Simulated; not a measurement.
Zone-centre phonons of MgTe at 4.7 GPa: input and output

These are results of DFT LDA, scalar-relativistic, plane waves, PAW, not measurements.

Launched with:
```bash
dft run input.yaml --threads 1 --pin off --max-ram 1228MiB --backend cpu --events-out ev --progress --plain --runs-dir out
```

Input (bare energies are in eV):
```yaml
crystal:
  lattice:
    - [3.5419, 0.0, 0.0]
    - [0.0, 3.5419, 0.0]
    - [0.0, 0.0, 3.5419]
  atoms:
    - { symbol: Mg, position: [0.0, 0.0, 0.0] }
    - { symbol: Te, position: [0.5, 0.5, 0.5] }
basis:
  ecutwfc: 420
kpoints:
  mp_grid: { grid: [12, 12, 12] }
hamiltonian:
  xc: lda
scf:
  occupations: { method: fermi_dirac, width: 0.15 }
output:
  eigenvalues: true
phonons:
  method: dfpt
  eigenvectors: true
```

The end of the output:
```
--- Phonons (Γ-DFPT): 2 representative perturbations + reference, on 196 of 1728 k-points (Σ response iterations 6) ---
  k mesh reduced under 8 symmetry operations, with k and −k counted as one. Each operation leaves every solved perturbation unchanged. A smaller set is not used because it would not reduce the number of displacements ...
  ASR residual: 6.313e-5 → 0.000e0 eV/Å²; symmetrization residual: 1.418e-6 eV/Å²
  ASR residual per site (eV/Å²): 5.41e-7 6.31e-5
  Γ frequencies (cm⁻¹): 0.00 0.00 0.00 127.95 127.95 127.95
  non-analytic LO–TO correction: not included (Born effective charges unavailable; polar crystals: no LO–TO splitting at Γ)
```

The run took 16 s on 1 thread of Intel(R) Xeon(R) 6975P-C (Granite Rapids), with other jobs on the host, peak memory 0.73 GiB.

The cell is the ideal cubic caesium chloride prototype; this isn't the usual structure of the compound. In a metal, frequencies and elastic constants depend on the k mesh and the smearing, soft modes and shear constants most.